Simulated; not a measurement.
zincblende-structured PtSb

The computed numbers are results of PBE, scalar-relativistic (no spin polarisation) in a plane-wave PAW code at 420 eV, Γ-centred 12×12×12 mesh, 0.05 eV Gaussian smearing. The datasets are the program's generated set soft_2.

```
CELL_PARAMETERS angstrom
0.00000 3.00531 3.00531
3.00531 0.00000 3.00531
3.00531 3.00531 0.00000
ATOMIC_POSITIONS crystal
Pt 0.00000 0.00000 0.00000
Sb 0.25000 0.25000 0.25000
```

The start was a prototype's sites filled with these elements. The Crystallography Open Database lists the compound in space group P63/mmc, so this is a trial structure.

The run above is the reference. The same cell was run again with other input settings; several of them aren't fit for production, so the rows show the settings' effect and aren't properties of the material.

| keys changed | outcome | ΔE (meV/atom) | P (GPa) | gap on the mesh (eV) | cell moment (μB) | largest force component (eV/Å) | SCF iterations | rough core-seconds | new warnings |
| --- | --- | --- | --- | --- | --- | --- | --- | --- | --- |
| none (reference) | converged | 0.0 | 0.1 | metal | – | 0.000 | – | – | – |
| scf.initial_density.chi_scale: 0.1 | converged | 0.0 | 0.1 | metal | – | 0.000 | 8 | 14 | – |
| scf.eigensolver.kind: "davidson" | converged | 0.0 | 0.1 | metal | – | 0.000 | 6 | 13 | – |

These changes also left energy (to 0.1 meV/atom), pressure, gap, moment and forces as in the reference: scf.convergence.dr2_threshold: 0.0001 | scf.mixing.algorithm: "broyden"; scf.mixing.beta: 0.9 | scf.lower_state_search: "light"; scf.algorithm: "direct_min".

ΔE is the energy with the smearing extrapolated to zero. It is left out where the change alters the Hamiltonian or the spin treatment. The varied runs start from atomic densities (corrected by the program's trained start where that serves), with the default search for lower states unless a row changes it.

Task: What happens with these changes: scf.occupations.width: 0.05 → 0.005; hamiltonian.hubbard: {"sites": [{"species": "Pt", "l": "d", "u_eff": 6.0}], "double_counting": "amf"}?

Result: outcome converged, P (GPa) 0.3, gap on the mesh (eV) metal, largest force component (eV/Å) 0.000, SCF iterations 9, rough core-seconds 14, new warnings filled band counts differ across k points.

Task: What happens with these changes: hamiltonian.pseudopotentials: {"kind": "nc", "accuracy": "standard"}; kpoints.mp_grid.grid: [12, 12, 12] → [8, 8, 8]; scf.occupations.method: "gaussian" → "methfessel_paxton"; scf.occupations.width: 0.05 → 0.1?

Result: outcome converged, P (GPa) 0.0, gap on the mesh (eV) metal, largest force component (eV/Å) 0.000, SCF iterations 7, rough core-seconds 3, new warnings cutoff below recommended.

Changing scf.initial_density.chi_scale only steers the path to self-consistency, so the energy stays within 0.5 meV/atom.

Changing scf.eigensolver.kind only steers the path to self-consistency, so the energy stays within 0.5 meV/atom.

Other pseudopotential files need their own cutoff; where it is too low, pressure and moments show the cutoff and not the files.

1 further run (cut off, refused for memory, with changed atoms or starts, or in doubt) is left out.

Of the reference: No spin–orbit coupling, a notable omission for heavy elements. The cell is a metal with an odd number of electrons, and spin polarisation wasn't tried.

Hardware for the timed runs behind this: 2 threads of Arm Neoverse V1. The hosts were shared with other jobs. The program was a development build.
